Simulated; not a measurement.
Method: DFT PBE, scalar-relativistic, plane waves, PAW. Settings: cutoff 420 eV, Γ-centred meshes spaced at most about 0.3 Å⁻¹, and about 0.25 Å⁻¹ or finer for metals (2π included), Gaussian smearing. No spin polarisation in the final relaxations.

These are static total energies at zero pressure.

Two relaxed structures of Sb5Se:

A. Space group P6/mmm (No. 191), hexagonal, a = 6.002 Å, c = 5.632 Å. Sb on a site of symmetry -6m2 has 9 Sb at 3.31–3.47 Å and 3 Se at 3.47 Å; Sb on a site of symmetry mmm has 4 Sb at 3.00 Å and 4 Sb at 3.31 Å; around Se lie 6 Sb at 3.47 Å and 12 Sb at 4.12 Å.

B. Space group P-62m (No. 189), hexagonal, a = 7.034 Å, c = 4.052 Å. Sb on a site of symmetry m2m has 2 Se at 3.05 Å and 4 Sb at 3.13 Å; Sb on a site of symmetry -6 has 6 Sb at 3.13 Å; Se is surrounded by 6 Sb at 3.05 Å.

Question: Which form is favoured at zero pressure, and by what margin per atom?

Answer: B is lower, by 238 meV/atom. A has space group P6/mmm (No. 191), 29.3 Å³/atom and no gap on its mesh; B has space group P-62m (No. 189), 28.9 Å³/atom and no gap. Counting Sb atoms around Se (those within 1.25 times the shortest such distance or 1.15 times the sum of covalent radii; a plus sign parts nearer from farther groups; the shortest distance is added where it is long for a bond), A has Se 6+12 from 3.5 Å and B has Se 6. A holds Sb–Sb nets (shortest 3.00 Å); in B the shortest Sb–Sb distance is 3.13 Å, near bonding range too. Even the lower one lies +0.14 eV/atom against the reference forms of the elements (uncorrected), so neither is stable at this level. Both come from invented guesses. A third cell relaxed alike, in P-6m2, lies 11 meV/atom below the lower of the two.

These runs have no spin–orbit coupling, which can matter for Sb. A magnetic state wasn't ruled out in cells without spin, among them P6/mmm, P-62m. Cells relaxed within their symmetry can be saddle points.

B is clearly favoured over A, although the third cell lies slightly lower still, so B is not the best arrangement found. The preference probably reflects how poorly Se fits in A. That structure is of the CaCu5 type, which normally places a large electropositive atom in the roomy site that the smaller, more electronegative Se occupies here. B draws the Sb neighbours in from 3.47 to 3.05 Å at almost the same volume, which outweighs the loss of A's shortest Sb–Sb contacts. Even so, 3.05 Å is long for a Sb–Se covalent bond.

Neither framework offers Se its usual few short bonds, or Sb the three short and three longer contacts of the element, which suggests why even B lies above the elements. Decomposition into Sb and Sb2Se3 should be more favourable still. The absence of a gap says little about the bonding: with one formula unit per cell, the odd electron count forces a partly filled band when spin is not polarised.

Time and hardware: 3 of the runs behind this (PBE cell relaxation; inputs of 6 atoms) took 30 s to 1.7 min of wall time each, on one thread of Intel Xeon Platinum 8488C (Sapphire Rapids). Launch command: `dft run input.yaml --threads 1 --pin off --max-ram 2560MiB --backend cpu --events-out ev --progress --plain --runs-dir out`. The hosts were shared, and the program was a development build.
